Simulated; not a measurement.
## Trial structures of NbPdSe₄: starts and ends

Computed with DFT PBE, scalar-relativistic, plane waves, PAW. All cells share a 420 eV cutoff and Γ-centred k meshes spaced at most about 0.3 Å⁻¹ (about 0.25 or finer for metals, 2π included). No spin polarisation in the final relaxations.

Each guess was relaxed in cell and atoms at zero pressure, within the symmetry of its start. Temperature and zero-point effects are left out. Coordination counts Se atoms around Nb and Pd (those within 1.25 times the shortest such distance or 1.15 times the sum of covalent radii; the shortest distance is added where it is long for a bond).

```
guess     made from  start group  V start (Å³/atom)  end group  V end (Å³/atom)  coordination at the end  gap on mesh (eV)  E over the lowest end (meV/atom)
    1  MnFeSi4 type       P4/mmm               21.6     P4/mmm             23.3               Nb 8, Pd 8                 0                               279
    2    TiVB4 type       P6/mmm               19.9     P6/mmm             19.2  Nb 12, Pd 12 from 3.2 Å                 0                               886
    3   CePrO4 type       P4/mmm               21.7          ?                ?                        ?                 ?                                 ?
    4  TbCdNi4 type        F-43m               22.5      F-43m             19.7  Nb 12, Pd 12 from 3.2 Å                 0                              1375
    5  ZrTaTe4 type        P-3m1               25.8      P-3m1             24.9               Nb 6, Pd 6                 0                                 0
```

Guess 3 as it starts:

Space group P4/mmm (No. 123). a = 4.492 Å, b = 4.492 Å, c = 6.455 Å, α = 90.00°, β = 90.00°, γ = 90.00°
| atom | site | symmetry | x | y | z |
| --- | --- | --- | --- | --- | --- |
| Nb | 1d | 4/mmm | 0.5000 | 0.5000 | 0.5000 |
| Pd | 1a | 4/mmm | 0.0000 | 0.0000 | 0.0000 |
| Se | 4i | 2mm. | 0.5000 | 0.0000 | 0.7631 |

**Question.** Fill in the missing row: what does this guess relax into, and where does it rank?

**Answer.** It ends in Nb and Pd ordered on fluorite sites, space group P4/mmm (No. 123), with a = 4.425 Å, c = 6.434 Å, 21.0 Å³/atom and no gap. It lies 259 meV/atom over the lowest end, above guess 5 and below guess 1. Counting Se atoms around Nb and Pd, this end has Nb 8, Pd 8 and the lowest (guess 5) has Nb 6, Pd 6.

```yaml
crystal:
  lattice:
    - [4.42458, 0.00000, 0.00000]
    - [0.00000, 4.42458, 0.00000]
    - [0.00000, 0.00000, 6.43391]
  atoms:
    - { symbol: Nb, position: [0.50000, 0.50000, 0.50000] }
    - { symbol: Pd, position: [0.00000, 0.00000, 0.00000] }
    - { symbol: Se, position: [0.50000, 0.00000, 0.74665] }
    - { symbol: Se, position: [0.00000, 0.50000, 0.25335] }
    - { symbol: Se, position: [0.50000, 0.00000, 0.25335] }
    - { symbol: Se, position: [0.00000, 0.50000, 0.74665] }
```

Formation energies are uncorrected and refer to the elements' standard structures at the same level.

**Question.** Is the lowest end bound against the elements?

**Answer.** Yes: its formation energy is −0.53 eV/atom. A negative formation energy is needed for stability but isn't enough: competing phases decide.

Weakly bound directions are ill-defined at this level, which has no dispersion term (P-3m1, P4/mmm at 23.3 Å³/atom), and this can change margins and order among such cells. In P-3m1, P4/mmm at 21.0 Å³/atom, P4/mmm at 23.3 Å³/atom, P6/mmm, F-43m an odd number of electrons in the primitive cell allows no gap without spin; a larger cell or a magnetic state could open one. The reference form of Se is held partly by dispersion forces, which this level lacks. Cells relaxed within their symmetry can be saddle points. A lower structure may well exist outside this small set. Some structure types and database cells were kept out of the candidates from the start, so a known form may be missing.

Timing: 5 of the runs behind this (PBE cell relaxation; inputs of 6 atoms) needed 52 s to 3 min of wall time each (median 93 s), on one thread of AMD EPYC 7R43 (Zen 3). Launch command: `dft run input.yaml --threads 1 --pin off --max-ram 2560MiB --backend cpu --events-out ev --progress --plain --runs-dir out`. The hosts were shared, so the times are rough. The program was a development build.
